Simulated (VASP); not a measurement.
# GaP (Imm2) in VASP: dielectric tensor with PBE

Aim: the dielectric tensor of GaP with PBE.

Program: VASP 6.6.1. These are calculated values, not measurements. Logs are shortened: lines on timing, memory, paths and dates and some standing lists are left out, and cuts for length are marked.

## (1) The crystal as given

The structure is orthorhombic, space group Imm2 (No. 44). Conventional cell: a = 3.835 Å, b = 3.873 Å, c = 5.450 Å, α = 90.00°, β = 90.00°, γ = 90.00°. Ga (site symmetry mm2) has 4 P at 2.36 Å as nearest neighbours. P (site symmetry mm2) has 4 Ga at 2.36 Å as nearest neighbours.

The cell was built by a generator and needn't be a form met in nature.

## (2) Dielectric tensor, PBE

Input file INCAR:

```
SYSTEM = GaP
ALGO     = Fast           ! electronic algorithm
EDIFF    = 1E-8           ! SCF threshold, eV
ENCUT    = 520            ! plane-wave cutoff, eV
GGA      = PE             ! functional
ISIF     = 2              ! what is computed and relaxed
ISMEAR   = 0              ! smearing method
LASPH    = .TRUE.         ! aspherical terms in the spheres
LCHARG   = .FALSE.        ! write CHGCAR
LEPSILON = .TRUE.         ! dielectric tensor by DFPT
LREAL    = .FALSE.        ! projectors in reciprocal space
LWAVE    = .FALSE.        ! write WAVECAR
NELM     = 60             ! most SCF steps
PREC     = Accurate       ! precision mode
SIGMA    = 0.02           ! smearing width, eV
```

Input file KPOINTS:

```
k-points
0
G
  12 12 12
  0 0 0
```

Input file POSCAR:

```
GaP                                     
1.0
    0.0136262500      2.7252500000      2.7252500000
    2.7252500000      0.0136262500      2.7252500000
    2.7388762500      2.7388762500      0.0000000000
  Ga              P             
     1     1
Direct
     0.0006872901901660    0.0006872901901660    0.9993127098098340
     0.2493127098098340    0.2493127098098340    0.2506872901901660
```

Potentials or basis: VASP PAW PBE potentials, release 64 (Ga_d, P).

Run with:

```sh
$ cat potpaw_PBE.64/Ga_d/POTCAR potpaw_PBE.64/P/POTCAR > POTCAR
$ mpirun -np 1 vasp_std > vasp.out
```

OUTCAR:

```text
SYSTEM = GaP
   EDIFF = 1E-8
   ENCUT = 520
   GGA = PE
   ISIF = 2
   ISMEAR = 0
   LASPH = .TRUE.
   LEPSILON = .TRUE.
   LREAL = .FALSE.
   NELM = 60
   PREC = Accurate

 ion  position               nearest neighbor table
   1  0.001  0.001  0.999-   2 2.36   2 2.36   2 2.36   2 2.36
   2  0.249  0.249  0.251-   1 2.36   1 2.36   1 2.36   1 2.36

  LATTYP: Found a body centered orthorhombic cell.
 ALAT       =     3.8348150833
 B/A-ratio  =     1.0100502513
 C/A-ratio  =     1.4213201632

  Lattice vectors:

 A1 = (   2.7252500000,   0.0136262500,  -2.7252500000)
 A2 = (  -2.7252500000,  -0.0136262500,  -2.7252500000)
 A3 = (   0.0136262500,   2.7252500000,   2.7252500000)

Analysis of symmetry for initial positions (statically):
=====================================================================
 Subroutine PRICEL returns:
 Original cell was already a primitive cell.

 Routine SETGRP: Setting up the symmetry group for a
 body centered orthorhombic supercell.

 Subroutine GETGRP returns: Found  4 space group operations
 (whereof  4 operations were pure point group operations)
 out of a pool of  8 trial point group operations.

The static configuration has the point symmetry C_2v.

Analysis of symmetry for dynamics (positions and initial velocities):
=====================================================================
 Subroutine PRICEL returns:
 Original cell was already a primitive cell.

 Routine SETGRP: Setting up the symmetry group for a
 body centered orthorhombic supercell.

 Subroutine GETGRP returns: Found  4 space group operations
 (whereof  4 operations were pure point group operations)
 out of a pool of  8 trial point group operations.

The dynamic configuration has the point symmetry C_2v.

 Subroutine INISYM returns: Found  4 space group operations
 (whereof  4 operations are pure point group operations),
 and found     1 'primitive' translations

----------------------------------------------------------------------------------------

                                     Primitive cell

  volume of cell :      40.4798

  direct lattice vectors                    reciprocal lattice vectors
     0.013626250  2.725250000  2.725250000    -0.184391363  0.184391363  0.183469406
     2.725250000  0.013626250  2.725250000     0.184391363 -0.184391363  0.183469406
     2.738876250  2.738876250  0.000000000     0.182556623  0.182556623 -0.183469406

  length of vectors
     3.854109599  3.854109599  3.873355938     0.318843806  0.318843806  0.316725219

  position of ions in fractional coordinates (direct lattice)
     0.000687290  0.000687290  0.999312710
     0.249312710  0.249312710  0.250687290

  ion indices of the primitive-cell ions
   primitive index   ion index
                 1           1
                 2           2

----------------------------------------------------------------------------------------

 KPOINTS: k-points

Automatic generation of k-mesh.
 Grid dimensions read from file:
 generate k-points for:   12   12   12

 Generating k-lattice:

  Cartesian coordinates                     Fractional coordinates (reciprocal lattice)
    -0.015365947  0.015365947  0.015289117     0.083333333  0.000000000  0.000000000
     0.015365947 -0.015365947  0.015289117     0.000000000  0.083333333  0.000000000
     0.015213052  0.015213052 -0.015289117     0.000000000  0.000000000  0.083333333

  Length of vectors
     0.026570317  0.026570317  0.026393768

  Shift w.r.t. Gamma in fractional coordinates (k-lattice)
     0.000000000  0.000000000  0.000000000

 Subroutine IBZKPT returns following result:
[... 82 lines left out ...]
 Gauss-broadening in eV      SIGMA  =   0.02
  energy-cutoff  :      520.00
  volume of cell :       40.48
 maximum number of plane-waves:      1107
 NGX is ok and might be reduce to    30
   NGX = 15   NGY = 15   NGZ = 15

--------------------------------------- Ionic step        1  -------------------------------------------

 number of electron      17.9999990 magnetization

 E-fermi :   4.7889     XC(G=0):  -9.8336

 val. band max:        4.6900949767   @ k =   0.0000   0.0000   0.0000
 cond. band min:       6.2347927412   @ k =   0.4167   0.4167   0.0000
 fundamental gap:      1.5446977644
 Fermi energy:         4.7888729691

 k-point     1 :       0.0000    0.0000    0.0000
  band No.  band energies     occupation
      1      -9.8985      2.00000
      2      -9.8982      2.00000
      3      -9.8979      2.00000
      4      -9.7985      2.00000
      5      -9.7984      2.00000
      6      -7.8403      2.00000
      7       4.6134      2.00000
      8       4.6503      2.00000
      9       4.6901      2.00000
     10       6.4742      0.00000
     11       8.4840      0.00000
     12       8.5462      0.00000
     13       8.6003      0.00000
[... 354 lines left out ...]
  band No.  band energies     occupation
      1      -9.9840      2.00000
      2      -9.8692      2.00000
      3      -9.8626      2.00000
      4      -9.7973      2.00000
      5      -9.7929      2.00000
      6      -5.5329      2.00000
      7      -1.7716      2.00000
      8       1.8853      2.00000
      9       3.1513      2.00000
     10       7.3976      0.00000
     11       9.3700      0.00000
     12      10.2745      0.00000
     13      12.8756      0.00000

 [... further k-points ...]

  FORCE on cell =-STRESS in cart. coord.  units (eV):
  Direction    XX          YY          ZZ          XY          YZ          ZX
  --------------------------------------------------------------------------------------
  -------------------------------------------------------------------------------------
  Total        0.6270847      0.6270847      0.6255418     -0.1718086      0.0000000      0.0000000
  in kB       24.8198192     24.8198192     24.7587514     -6.8001308      0.0000000      0.0000000
  external PRESSURE =      24.7994632 kB  Pullay stress =       0.0000000 kB

 VOLUME and BASIS-vectors are now :
 -----------------------------------------------------------------------------
  energy-cutoff  :      520.00
  volume of cell :       40.48
      direct lattice vectors                 reciprocal lattice vectors
     0.013626250  2.725250000  2.725250000    -0.184391363  0.184391363  0.183469406
     2.725250000  0.013626250  2.725250000     0.184391363 -0.184391363  0.183469406
     2.738876250  2.738876250  0.000000000     0.182556623  0.182556623 -0.183469406

 POSITION                                       TOTAL-FORCE (eV/Angst)
 -----------------------------------------------------------------------------------
      2.73888      2.73888      0.00375        -0.000000     -0.000000      0.002868
      1.36944      1.36944      1.35888         0.000000      0.000000     -0.002868
 -----------------------------------------------------------------------------------
    total drift:                                0.000002      0.000002      0.000156

  FREE ENERGIE OF THE ION-ELECTRON SYSTEM (eV)
  ---------------------------------------------------
  free  energy   TOTEN  =        -9.1176075242 eV

  energy  without entropy=       -9.1176075242  energy(sigma->0) =       -9.11760752

 HEAD OF MICROSCOPIC STATIC DIELECTRIC TENSOR (INDEPENDENT PARTICLE, excluding Hartree and local field effects)
 ------------------------------------------------------
          11.000817     0.092109    -0.000000
           0.092109    11.000817    -0.000000
          -0.000000    -0.000000    11.000537
 ------------------------------------------------------

 Free energy of the ion-electron system (eV)
  ---------------------------------------------------
  ---------------------------------------------------
  free energy    TOTEN  =        -1.14577552 eV

  energy without entropy =       -1.14577552

------------------------ aborting loop because EDIFF is reached ----------------------------------------

--------------------------------------- Ionic step        2  -------------------------------------------

------------------------ aborting loop because EDIFF is reached ----------------------------------------

--------------------------------------- Ionic step        3  -------------------------------------------

 Free energy of the ion-electron system (eV)
  ---------------------------------------------------
  ---------------------------------------------------
  free energy    TOTEN  =        -1.14574927 eV

  energy without entropy =       -1.14574927

------------------------ aborting loop because EDIFF is reached ----------------------------------------

 PIEZOELECTRIC TENSOR FIELD DIRECTION 3  (e Angst)
 -----------------------------------------------------------------------------
    -0.04404 -2.02093 -0.00000           (  0.00121 -0.05328 -0.00000)
    -2.02093 -0.04404  0.00000           ( -0.05328  0.00121  0.00000)
    -0.00000  0.00000  0.04557           ( -0.00000  0.00000  0.00223)

 PIEZOELECTRIC TENSOR FIELD DIRECTION 3  (C/m^2)
 -----------------------------------------------------------------------------
    -0.01743 -0.79988 -0.00000
    -0.79988 -0.01743  0.00000
    -0.00000  0.00000  0.01803

 MACROSCOPIC STATIC DIELECTRIC TENSOR (including local field effects in DFT)
 ------------------------------------------------------
          10.465900     0.078007    -0.000000
           0.078007    10.465900    -0.000000
          -0.000000    -0.000000    10.465672
 ------------------------------------------------------

 PIEZOELECTRIC TENSOR (including local field effects)  for field in x, y, z        (e  Angst)
          XX          YY          ZZ          XY          YZ          ZX
  --------------------------------------------------------------------------------
  x     0.00000     0.00000    -0.00000     0.00000    -2.00648    -0.00506
  y     0.00000     0.00000    -0.00000     0.00000    -0.00506    -2.00648
  z    -0.04404    -0.04404     0.04557    -2.02093    -0.00000    -0.00000

 PIEZOELECTRIC TENSOR (including local field effects)  for field in x, y, z        (C/m^2)
          XX          YY          ZZ          XY          YZ          ZX
  --------------------------------------------------------------------------------
  x     0.00000     0.00000    -0.00000     0.00000    -0.79416    -0.00200
  y     0.00000     0.00000    -0.00000     0.00000    -0.00200    -0.79416
  z    -0.01743    -0.01743     0.01803    -0.79988    -0.00000    -0.00000

 BORN EFFECTIVE CHARGES (including local field effects) (in |e|, cummulative output)
 ---------------------------------------------------------------------------------
 ion    1
    1     2.17329     0.01957    -0.00000
    2     0.01957     2.17329    -0.00000
    3    -0.00000    -0.00000     2.17202
 ion    2
    1    -2.17329    -0.01957     0.00000
    2    -0.01957    -2.17329     0.00000
    3     0.00000     0.00000    -2.17202
```

It took 47 min on 1 thread of Intel Xeon Platinum 8488C (Sapphire Rapids), shared host; peak memory 1.1 GiB.

Results:

```
Band gap on the k mesh                  : 1.54 eV, indirect (least direct gap 1.78 eV)
Electronic dielectric tensor (diagonal) : 10.47
Born charges (mean of the diagonal)     : Ga +2.17; P -2.17 e
```

Electronic dielectric tensor:
```
10.47  0.08  0.00
 0.08 10.47  0.00
 0.00  0.00 10.47
```

Born effective charge tensors (e):
atom 1, Ga
```
2.17 0.02 0.00
0.02 2.17 0.00
0.00 0.00 2.17
```
atom 2, P
```
-2.17 -0.02  0.00
-0.02 -2.17  0.00
 0.00  0.00 -2.17
```

A k mesh can miss the band edges. PBE gaps usually lie below the measured ones, often by a third to a half.
